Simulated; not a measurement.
## What a change of settings does to a run on BaS

The structure comes from a relaxation in the same program, started in the zincblende type, and has space group F-43m. Whether it is a known phase or the ground state wasn't checked.

First run: DFT, r2SCAN, all-electron LAPW, scalar-relativistic.

Command: `dft run input.yaml --threads 1 --pin off --max-ram 2048MiB --backend cpu --events-out ev --progress --plain --runs-dir out` The run took about 17 s on 1 thread of a shared machine.

```yaml
crystal:
  lattice:
    - [0.0, 3.5161364223, 3.5161364223]
    - [3.5161364223, 0.0, 3.5161364223]
    - [3.5161364223, 3.5161364223, 0.0]
  atoms:
    - { symbol: Ba, position: [0.0, 0.0, 0.0] }
    - { symbol: S, position: [0.25, 0.25, 0.25] }
kpoints:
  mp_grid: { grid: [9, 9, 9] }
  band_path:
    path:
      - [0.0, 0.0, 0.0]
      - [-0.5, -0.5, 0.0]
      - [-0.375, -0.375, 0.25]
      - [-0.375, 0.0, 0.375]
      - [0.0, 0.0, 0.0]
      - [0.0, 0.0, 0.5]
      - [-0.5, -0.25, 0.25]
      - [-0.5, -0.5, 0.0]
    npoints: 5
scf:
  occupations: { method: fermi_dirac, width: 0.08 }
hamiltonian:
  xc: r2scan
  pseudopotentials: { kind: all_electron, lapw: { basis_error: 0.00025 } }
output:
  forces: true
  stress: true
  eigenvalues: true
```

Result: converged; pressure 0.07 GPa; gap on the k mesh 3.10 eV (the mesh can miss the band edges); 9 SCF iterations.

No spin–orbit coupling, which matters for the heavy atoms here.

The input is then changed:

```diff
@@ -7,6 +7,7 @@
     - { symbol: Ba, position: [0.0, 0.0, 0.0] }
     - { symbol: S, position: [0.25, 0.25, 0.25] }
+  symmetry: { detect: false }
 kpoints:
-  mp_grid: { grid: [9, 9, 9] }
+  mp_grid: { grid: [4, 4, 4] }
   band_path:
     path:
```

Q: What does the second run give?

A: It converged; pressure 0.07 GPa; gap on the k mesh 3.07 eV; 9 SCF iterations.
